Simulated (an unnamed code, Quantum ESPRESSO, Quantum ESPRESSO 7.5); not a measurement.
# Screening and band shifts of honeycomb BP, 3 layers, AB stacking

Wanted: polarisability and gap of honeycomb BP, 3 layers, AB stacking against a perpendicular field.

Main program and level: Quantum ESPRESSO 7.5; plane-wave DFT, PBEsol, GBRV ultrasoft pseudopotentials (geometry and cross-check by the unnamed code with PAW datasets; geometry under PBE-D3(BJ)).

## (1) Starting point

The cell holds 6 atoms: 3 P and 3 B. Cell: a = 3.210 Å, b = 3.210 Å, c = 23.600 Å, α = 90.0°, β = 90.0°, γ = 120.0°. It derives from BP. Vacuum lies along c.

This sheet is a model structure: its symmetry is held, and its stability is not tested here.

## (2) Geometry from the unnamed code

The geometry comes first, from a plane-wave PAW code, so that the later runs on this slab share one structure.

input.yaml reads:

```yaml
crystal:
  lattice:
    - [3.21, 0.0, 0.0]
    - [-1.605, 2.7799415461, 0.0]
    - [0.0, 0.0, 23.6]
  atoms:
    - { symbol: P, position: [0.6666666667, 0.3333333333, 0.3601694915] }
    - { symbol: B, position: [0.3333333333, 0.6666666667, 0.3601694915] }
    - { symbol: P, position: [0.0, 0.0, 0.5] }
    - { symbol: B, position: [0.6666666667, 0.3333333333, 0.5] }
    - { symbol: P, position: [0.6666666667, 0.3333333333, 0.6398305085] }
    - { symbol: B, position: [0.3333333333, 0.6666666667, 0.6398305085] }
kpoints:
  mp_grid: { grid: [12, 12, 1] }
hamiltonian:
  xc: pbe
  dispersion: d3bj
scf:
  occupations: { method: fermi_dirac, width: 0.05 }
  convergence: { dr2_threshold: 1.0e-08 }
efield:
  axis: 3
  dipole_correction: true
  ramp_position: 0.97
  ramp_width: 0.04
relax:
  f_tol: 0.01
  cell: { fix: [c, alpha, beta] }
output:
  write_potential: true
  write_density: true
  volumetric_format: npy
```

The run is started by

```
$ dft run input.yaml --threads 4 --pin off --max-ram 8192MiB --backend cpu --events-out ev --progress --plain --runs-dir out
```

Numbers of over 12 decimals in the logs are rounded to 6 here.

The program printed:

```text
Warning: relax.cell: scf.convergence.dr2_threshold = 1e-8 eV is looser than the 6e-10 eV advised for a relaxation that steers and ends on the stress (1e-10 eV for each atom of the cell: 6). What an SCF threshold leaves in a stress goes as its square root, and in the free energy as the threshold itself, and one threshold admits the most on a small cell: [figures from the program's tests cut] Set scf.convergence.dr2_threshold to 6e-10 eV or tighter. The threshold is an SCF's pass mark: one that does not reach it within its budget of iterations ends unconverged, or closes short of it on a stop that the run arms, and scf.convergence.dr2_threshold's page says what that costs each kind of run
Engine: dft, aarch64-unknown-linux-gnu
Pseudopotentials: kind: paw
Pseudopotential: P, paw, valence charge 5, recommended cutoff 420 eV (normal), P.paw
Pseudopotential: B, paw, valence charge 3, recommended cutoff 420 eV (normal), B.paw
Functional definition: PBE
  parameter kappa = 0.804
  parameter beta = 0.066725
  exchange = pbe_x(kappa = kappa, mu = beta*pi^2/3)
  correlation = pbe_c(beta = beta)
Crystal: 6 atoms, lattice volume = 210.597 Å³
Basis set: ecut = 420 eV, 4183 PW (Γ), exchange–correlation on 48×48×320 points (8 copies of the dense FFT grid, shifted against one another)
Bands: 18, of which v1, the nominal top of the filled ones, is band 12 counted from 1 (11 counted from 0)
Symmetry: 6 space group operations
k-points: 19 of 144 (time reversal used)
Non-local potential: P, projectors of the file, l = 0: 2, l = 1: 2, l = 2: 2
Non-local potential: B, projectors of the file, l = 0: 2, l = 1: 2, l = 2: 1
PAW form: soft (Blöchl's): semilocal exchange-correlation on the pseudo side does not see the compensation charge
PAW one-centre angular grid: P, 110 points (default); XC on 64 Gauss nodes
PAW one-centre angular grid: B, 110 points (default); XC on 64 Gauss nodes
Initial density: superposition of atomic densities (neutral atoms: chi_scale 0, normalization atom), corrected by the library's trained network
Initial wavefunctions: pseudopotential atomic-orbital guess
Functional: x = pbe(κ = 0.804, μ = 0.219515), c = pbe(β = 0.066725)
SCF iter   1: F=—  HF=-2736.156626 eV  |F-HF|=—  |Δ(HF+E_count)|=         —  Δρ=2.10e-3  dr2=1.89e-2  ethr=1.77e-3  p=-0.001 e·Å  D=-4.47e-4 V/Å  ΔV_dip=0.01 eV  dr2_dipole=8.79e-7  V_vac-E_F(+/−)=4.49/4.48 eV  ⟨swp⟩=9.7  Hψ=2819  notcnv=0
efield: sawtooth ramp at fractional position 0.9700 (set: `efield.ramp_position`, or a place that a band, a saddle search or an elastic batch's reference lends), width 0.0400; the density the first Hamiltonian is built on has a dipole p = -0.001 e·Å; the dipole correction subtracts the counter field D = -4.47e-4 V/Å, which shifts the + side's vacuum level by +0.01 eV against the − side's; the planar-averaged density in the ramp window peaks in size at 5.2e-5 e/Å³
preconditioner: auto → none  [insulator: Δε(μ)=0.695 eV  Ē_g=9.801 eV  σ=0.050 eV  W_gap=1.00  n_scr=14 (ndim 8)  ℏωp=12.5 eV  f_vac=0.540  D(μ)=0.00/eV (n_scr^D=0)  ε∞_Penn≈2.6]
SCF iter   2: F=—  HF=-2736.156666 eV  |F-HF|=—  |Δ(HF+E_count)|=   3.95e-5  Δρ=1.12e-3  dr2=1.71e-2  ethr=7.89e-5  p=0.000 e·Å  D=1.67e-4 V/Å  ΔV_dip=-0.00 eV  dr2_dipole=2.82e-6  V_vac-E_F(+/−)=4.80/4.81 eV  ⟨swp⟩=3.2  Hψ=805  notcnv=0  defer=18
SCF iter   3: F=—  HF=-2736.154032 eV  |F-HF|=—  |Δ(HF+E_count)|=   2.63e-3  Δρ=5.71e-4  dr2=2.06e-3  ethr=7.14e-5  p=-0.000 e·Å  D=-4.02e-4 V/Å  ΔV_dip=0.01 eV  dr2_dipole=3.75e-6  V_vac-E_F(+/−)=4.67/4.66 eV  ⟨swp⟩=2.4  Hψ=577  notcnv=0  defer=16
SCF iter   4: F=—  HF=-2736.154009 eV  |F-HF|=—  |Δ(HF+E_count)|=   2.34e-5  Δρ=2.95e-4  dr2=1.54e-4  ethr=8.57e-6  p=0.000 e·Å  D=4.09e-4 V/Å  ΔV_dip=-0.01 eV  dr2_dipole=8.23e-6  V_vac-E_F(+/−)=4.74/4.75 eV  ⟨swp⟩=2.6  Hψ=460  notcnv=0  defer=16
SCF iter   5: F=—  HF=-2736.154262 eV  |F-HF|=—  |Δ(HF+E_count)|=   2.53e-4  Δρ=1.39e-4  dr2=6.32e-4  ethr=6.43e-7  p=-0.003 e·Å  D=-2.95e-3 V/Å  ΔV_dip=0.07 eV  dr2_dipole=3.34e-4  V_vac-E_F(+/−)=4.82/4.75 eV  ⟨swp⟩=2.8  Hψ=640  notcnv=0  defer=16
SCF iter   6: F=—  HF=-2736.154162 eV  |F-HF|=—  |Δ(HF+E_count)|=   9.94e-5  Δρ=3.64e-5  dr2=4.60e-6  ethr=6.43e-7  p=-0.000 e·Å  D=-1.65e-4 V/Å  ΔV_dip=0.00 eV  dr2_dipole=1.06e-6  V_vac-E_F(+/−)=4.79/4.78 eV  ⟨swp⟩=2.1  Hψ=443  notcnv=0  defer=16
SCF iter   7: F=—  HF=-2736.154151 eV  |F-HF|=—  |Δ(HF+E_count)|=   1.09e-5  Δρ=1.24e-5  dr2=2.59e-7  ethr=1.91e-8  p=-0.000 e·Å  D=-2.56e-5 V/Å  ΔV_dip=0.00 eV  dr2_dipole=1.93e-8  V_vac-E_F(+/−)=4.79/4.79 eV  ⟨swp⟩=2.2  Hψ=549  notcnv=0  defer=17
SCF iter   8: F=—  HF=-2736.154152 eV  |F-HF|=—  |Δ(HF+E_count)|=   6.19e-7  Δρ=1.69e-6  dr2=1.36e-8  ethr=1.08e-9  p=0.000 e·Å  D=1.75e-6 V/Å  ΔV_dip=-0.00 eV  dr2_dipole=5.97e-11  V_vac-E_F(+/−)=4.79/4.79 eV  ⟨swp⟩=2.1  Hψ=558  notcnv=0  defer=17
SCF iter   9: F=-2736.154152 eV  HF=-2736.154152 eV  |F-HF|=1.40e-8  |Δ(HF+E_count)|=   2.50e-8  Δρ=4.74e-7  dr2=6.38e-10  ethr=4.17e-11  p=0.000 e·Å  D=6.37e-7 V/Å  ΔV_dip=-0.00 eV  dr2_dipole=1.42e-12  V_vac-E_F(+/−)=4.79/4.79 eV  ⟨swp⟩=9.9  Hψ=2176  notcnv=0
SCF 1 converged in 9 iterations: F = -2736.154152 eV  dr2 = 6.38e-10
  greatest PAW one-centre occupation: 0.777 electrons in one spin orbital (limit 2), on the P atom at site 4 (counted from 0), in its partial waves of l = 0
relax step   1: F+E_penalty+E_count = -2736.15415195 eV  Δ(F+E_penalty+E_count) = +0.000e0 eV  max|allowed force component| = 1.346e-1 eV/Å  Δτ_max = 0.0000 Å  P = -0.256 GPa  Ω = 210.597 Å³  fix = [c, alpha, beta]  reactions: c +0.670 GPa  (9 SCF iters, accepted)
Crystal: 6 atoms, lattice volume = 209.938 Å³
Basis set: ecut = 420 eV, 4171 PW (Γ), exchange–correlation on 48×48×320 points (8 copies of the dense FFT grid, shifted against one another)
Initial density: handed on by an earlier stage of this run
Initial wavefunctions: those handed on with the density
iter 1 solved again at ethr=2.17e-3 eV; its pass at ethr=3.10e-3 eV (dr2=5.21e-1 eV) is discarded
SCF iter   1: F=—  HF=-2736.300728 eV  |F-HF|=—  |Δ(HF+E_count)|=         —  Δρ=1.41e-2  dr2=5.35e-1  ethr=2.17e-3  p=0.000 e·Å  D=1.55e-7 V/Å  ΔV_dip=-0.00 eV  dr2_dipole=1.71e-10  V_vac-E_F(+/−)=4.76/4.76 eV  ⟨swp⟩=1.0  Hψ=3021  notcnv=0
[...]
SCF iter   5: F=—  HF=-2736.184232 eV  |F-HF|=—  |Δ(HF+E_count)|=   8.71e-6  Δρ=5.48e-5  dr2=5.68e-6  ethr=1.77e-7  p=0.000 e·Å  D=2.72e-4 V/Å  ΔV_dip=-0.01 eV  dr2_dipole=1.72e-6  V_vac-E_F(+/−)=4.73/4.74 eV  ⟨swp⟩=2.6  Hψ=560  notcnv=0  defer=4
SCF iter   6: F=—  HF=-2736.184212 eV  |F-HF|=—  |Δ(HF+E_count)|=   2.01e-5  Δρ=2.71e-5  dr2=1.43e-5  ethr=2.02e-8  p=-0.001 e·Å  D=-5.54e-4 V/Å  ΔV_dip=0.01 eV  dr2_dipole=8.23e-6  V_vac-E_F(+/−)=4.74/4.73 eV  ⟨swp⟩=2.2  Hψ=533  notcnv=0  defer=4  recentre
SCF iter   7: F=—  HF=-2736.184209 eV  |F-HF|=—  |Δ(HF+E_count)|=   3.08e-6  Δρ=1.82e-5  dr2=7.06e-7  ethr=2.02e-8  p=0.000 e·Å  D=9.10e-5 V/Å  ΔV_dip=-0.00 eV  dr2_dipole=1.97e-7  V_vac-E_F(+/−)=4.73/4.74 eV  ⟨swp⟩=2.1  Hψ=484  notcnv=0  defer=4
SCF iter   8: F=—  HF=-2736.184209 eV  |F-HF|=—  |Δ(HF+E_count)|=   1.36e-7  Δρ=4.10e-6  dr2=2.51e-8  ethr=2.51e-9  p=0.000 e·Å  D=2.32e-5 V/Å  ΔV_dip=-0.00 eV  dr2_dipole=4.51e-9  V_vac-E_F(+/−)=4.73/4.74 eV  ⟨swp⟩=2.5  Hψ=496  notcnv=0  defer=4
SCF iter   9: F=-2736.184209 eV  HF=-2736.184209 eV  |F-HF|=3.53e-10  |Δ(HF+E_count)|=   1.27e-8  Δρ=1.07e-6  dr2=1.81e-9  ethr=3.56e-11  p=0.000 e·Å  D=9.00e-6 V/Å  ΔV_dip=-0.00 eV  dr2_dipole=1.76e-11  V_vac-E_F(+/−)=4.73/4.74 eV  ⟨swp⟩=9.8  Hψ=2206  notcnv=0
SCF 3 converged in 9 iterations: F = -2736.184209 eV  dr2 = 1.81e-9
relax step   3: F+E_penalty+E_count = -2736.18420866 eV  Δ(F+E_penalty+E_count) = -1.115e-3 eV  max|allowed force component| = 4.558e-3 eV/Å  Δτ_max = 0.0263 Å  P = -0.023 GPa  Ω = 209.487 Å³  energy of the carried Pulay correction = +2.879e-4 eV  fix = [c, alpha, beta]  reactions: c +0.022 GPa  (9 SCF iters, accepted)
Initial wavefunctions: pseudopotential atomic-orbital guess (no wavefunctions were taken with the density)
iter 1 solved again at ethr=1.28e-6 eV; its pass at ethr=3.10e-3 eV (dr2=3.08e-4 eV) is discarded
SCF iter   1: F=—  HF=-2736.183911 eV  |F-HF|=—  |Δ(HF+E_count)|=         —  Δρ=7.71e-6  dr2=1.61e-8  ethr=1.28e-6  p=0.000 e·Å  D=9.00e-6 V/Å  ΔV_dip=-0.00 eV  dr2_dipole=1.49e-11  V_vac-E_F(+/−)=4.73/4.74 eV  ⟨swp⟩=4.2  Hψ=3847  notcnv=0
efield: sawtooth ramp at fractional position 0.9700 (set: `efield.ramp_position`, or a place that a band, a saddle search or an elastic batch's reference lends), width 0.0400; the density the first Hamiltonian is built on has a dipole p = 0.000 e·Å; the dipole correction subtracts the counter field D = 9.00e-6 V/Å, which shifts the + side's vacuum level by -0.00 eV against the − side's; the planar-averaged density in the ramp window peaks in size at 4.1e-8 e/Å³
eigensolver tolerance schedule: the retry pair's looser diagonalisation over-reported the residual by 19172.92 of it (diagonalisation noise at an unbounded share of the residual, at the tolerance the schedule requests for it); recorded, not acted on — ethr = c·dr2/N_el stays at c = 1.0e-1
preconditioner: auto → none  [insulator: Δε(μ)=0.795 eV  Ē_g=9.836 eV  σ=0.050 eV  W_gap=1.00  n_scr=14 (ndim 8)  ℏωp=12.6 eV  f_vac=0.522  D(μ)=0.00/eV (n_scr^D=0)  ε∞_Penn≈2.6]
SCF iter   2: F=—  HF=-2736.183890 eV  |F-HF|=—  |Δ(HF+E_count)|=   2.14e-5  Δρ=3.90e-6  dr2=6.63e-9  ethr=4.17e-11  p=0.000 e·Å  D=6.46e-6 V/Å  ΔV_dip=-0.00 eV  dr2_dipole=1.43e-10  V_vac-E_F(+/−)=4.73/4.74 eV  ⟨swp⟩=11.5  Hψ=3350  notcnv=0
SCF iter   3: F=-2736.183890 eV  HF=-2736.183890 eV  |F-HF|=1.30e-9  |Δ(HF+E_count)|=   1.95e-8  Δρ=1.81e-6  dr2=6.24e-9  ethr=2.76e-11  p=0.000 e·Å  D=1.50e-5 V/Å  ΔV_dip=-0.00 eV  dr2_dipole=1.17e-9  V_vac-E_F(+/−)=4.73/4.74 eV  ⟨swp⟩=7.2  Hψ=2228  notcnv=0
SCF 4 converged in 3 iterations: F = -2736.183890 eV  dr2 = 6.24e-9
relax step   4: F+E_penalty+E_count = -2736.18389000 eV  Δ(F+E_penalty+E_count) = +3.187e-4 eV  max|allowed force component| = 4.569e-3 eV/Å  Δτ_max = 0.0000 Å  P = -0.025 GPa  Ω = 209.487 Å³  fix = [c, alpha, beta]  reactions: c +0.016 GPa  stress off target by 4.59e-2 GPa on what of the cell is left free  SCF on the basis re-selected at this cell (its energy is not comparable with the rows above)  (3 SCF iters)
basis re-selected at this cell: Δ(F+E_penalty+E_count) = +3.187e-4 eV, ΔP = -0.002 GPa vs the last step (what re-selecting the basis moved, of the pressure what is left beyond the Pulay correction that the steps carried, after the strain that the cell walked since its last selection, with what the two solves' SCF thresholds leave and, on support functions, any second-order correction that the steps lacked; it is no m [...]
SCF converged after 3 iterations
Free energy (F): -2736.183890 eV
Harris-Foulkes:  -2736.183890 eV  (|F-HF|=1.30e-9)
Internal energy: -2736.183871 eV  (E = F + TS)
E sigma→0 (E₀):  -2736.183880 eV
Entropy (-TS):   -0.000019 eV (-0.003 meV/atom)
Fermi energy:    -0.024241 eV
Dipole field:    D = -0.000030 V/Å  (p = -0.000035 e·Å, saw-weighted, corrected)
Work function:   Φ+ = 4.7354 eV   Φ− = 4.7347 eV
Levels:          The Fermi level and band energies are counted from a zero that moves with the ramp; work functions are not
--- Per-component energies (eV) ---
  E_band       = -154.925245
  E_kinetic    = 357.375230
  E_local      = -8011.763397  (includes V_loc(G=0)·N_el)
  E_nonlocal   = 138.106097
  E_hartree    = 3843.708877
  E_xc         = -279.921429
  E_vxc        = -295.028559  (∫ρ·V_xc dr)
  E_paw        = -1944.354176  (= ΣΔE_a)
  E_vpaw       = -31.036079  (= ΣTr[D̂ρ^β])
  E_aug_tail   = 0.000001  (compensation charges beyond the density's cutoff)
  E_efield     = 0.000000  (sawtooth field / dipole correction)
  E_vefield    = 0.000170  (∫n·V_field dr)
  E_ewald      = 3161.880928
  E_disp       = -1.216000  (pairwise vdW)
  E_smearing   = -0.000019  (= −TS)
  E_closure    = 0.000000  (closes the sum)
  Σ components = -2736.183890   (vs F -2736.183890, Δ=0.00e0)
--- Forces (eV/Å), atoms counted from 1 ---
  atom   1  P      0.00000000     0.00000000    -0.00438399
  atom   2  B      0.00000000     0.00000000     0.00055604
  atom   3  P     -0.00000000     0.00000000    -0.00046836
  atom   4  B      0.00000000     0.00000000    -0.00004586
  atom   5  P     -0.00000000     0.00000000     0.00457551
  atom   6  B      0.00000000     0.00000000    -0.00019337
  max |Σ_I F_I| component: 4.00e-5 eV/Å
--- Stress (GPa, compression-positive) ---
       -0.045879       0.000000      -0.000000
        0.000000      -0.045879      -0.000000
       -0.000000      -0.000000       0.016062
  P = ⅓ Tr σ = -0.0252 GPa (-0.252 kbar)
--- Band table (eV; the first three rows and the last of 19) ---
  k-point 0: bands = [... 8 lower, -2.0946, -2.0946, -1.9754, -1.9754, 3.4649, 3.9238, 4.2097, 4.2097, ... 2 higher]
  k-point 1: bands = [... 8 lower, -2.5016, -2.3163, -2.3010, -2.1741, 3.5722, 3.9334, 3.9833, 4.1421, ... 2 higher]
  k-point 2: bands = [... 8 lower, -3.0225, -2.8035, -2.7777, -2.6392, 3.4642, 3.5477, 3.7322, 4.0861, ... 2 higher]
  k-point 18: bands = [... 8 lower, -6.6403, -0.9722, -0.4670, -0.4523, 0.3430, 0.4402, 1.0799, 5.4438, ... 2 higher]
--- Relaxed structure (3 steps of the walk, 3 accepted, 1 SCFs on fresh bases) ---
  F+E_penalty+E_count = -2736.18389000 eV   max|allowed force component| = 4.569e-3 eV/Å   (the final SCF, on the basis selected at the relaxed cell)
  cell:  # Å, volume = 209.4868 Å³
    - [3.201525, -6.272390691477213e-19, 0]
    - [-1.600763, 2.772602, 0]
    - [0, 0, 23.6]
  atoms:
    - { symbol: P, position: [0.666667, 0.333333, 0.351919] }
    - { symbol: B, position: [0.333333, 0.666667, 0.350951] }
    - { symbol: P, position: [-1.953170135845815e-17, -1.8503717076816672e-17, 0.500016] }
    - { symbol: B, position: [0.666667, 0.333333, 0.500016] }
    - { symbol: P, position: [0.666667, 0.333333, 0.648066] }
    - { symbol: B, position: [0.333333, 0.666667, 0.649033] }
```

Elapsed: 8.6 s, on 4 threads of Arm Neoverse V1, shared host; peak memory 0.46 GiB; 33 s of CPU time.

The steps of the relaxation:

```
step  energy less that of the first step (eV)  largest force component (eV/Å)  pressure (GPa)  volume (Å³)
   1                                   0.0000                          0.1346           -0.26       210.60
   2                                  -0.0289                          0.0169           -0.18       209.94
   3                                  -0.0301                          0.0046           -0.02       209.49
  4*                                  -0.0297                          0.0046           -0.03       209.49
```

Relaxation steps marked * repeat the geometry before them on a plane-wave basis chosen anew for their cell, so energy and pressure can jump there.

```
cell as run  before  after  change
      a (Å)   3.210  3.202  -0.3 %
      b (Å)   3.210  3.202  -0.3 %
```

The atoms that moved most (Å, along periodic axes as changes of fractional coordinates times the final cell, across vacuum about the mean position):

```
atom     dx     dy      dz  length
  B2  0.000  0.000  -0.218   0.218
  B6  0.000  0.000   0.217   0.217
  P1  0.000  0.000  -0.195   0.195
  P5  0.000  0.000   0.194   0.194
```

Final coordinates:

```xyz
6
Lattice="3.2015 0.0000 0.0000 -1.6008 2.7726 0.0000 0.0000 0.0000 23.6000" Properties=species:S:1:pos:R:3
P     1.6008    0.9242    8.3053
B     0.0000    1.8484    8.2824
P     0.0000    0.0000   11.8004
B     1.6008    0.9242   11.8004
P     1.6008    0.9242   15.2943
B     0.0000    1.8484   15.3172
```

Read from the output:

```
free energy                                                      : -2736.1839 eV
Fermi energy                                                     : -0.02424 eV
gap by band count                                                : 0.7953 eV
symmetry operations                                              : 6
dipole along the normal                                          : -3.47e-5 e·Å
vacuum level at the upper face over a Fermi level inside the gap : 4.735 eV
vacuum level at the lower face over a Fermi level inside the gap : 4.735 eV
```

[end of part 1 of 6]

[Logs are printed without paths, hosts, clocks, repeated set-up lines and the standing remarks that a program may print on its own settings, such as how far it seeks lower states.]

[Hosts, paths, dates, database ids (printed as entryN), source tags and the programs' standing remarks are cut or masked in the printed files.]

[Maps of the electrostatic potential energy from the unnamed code leave out the sawtooth potential of an applied field or a dipole correction, so their vacuum need not be flat; planar profiles and work functions include it.]
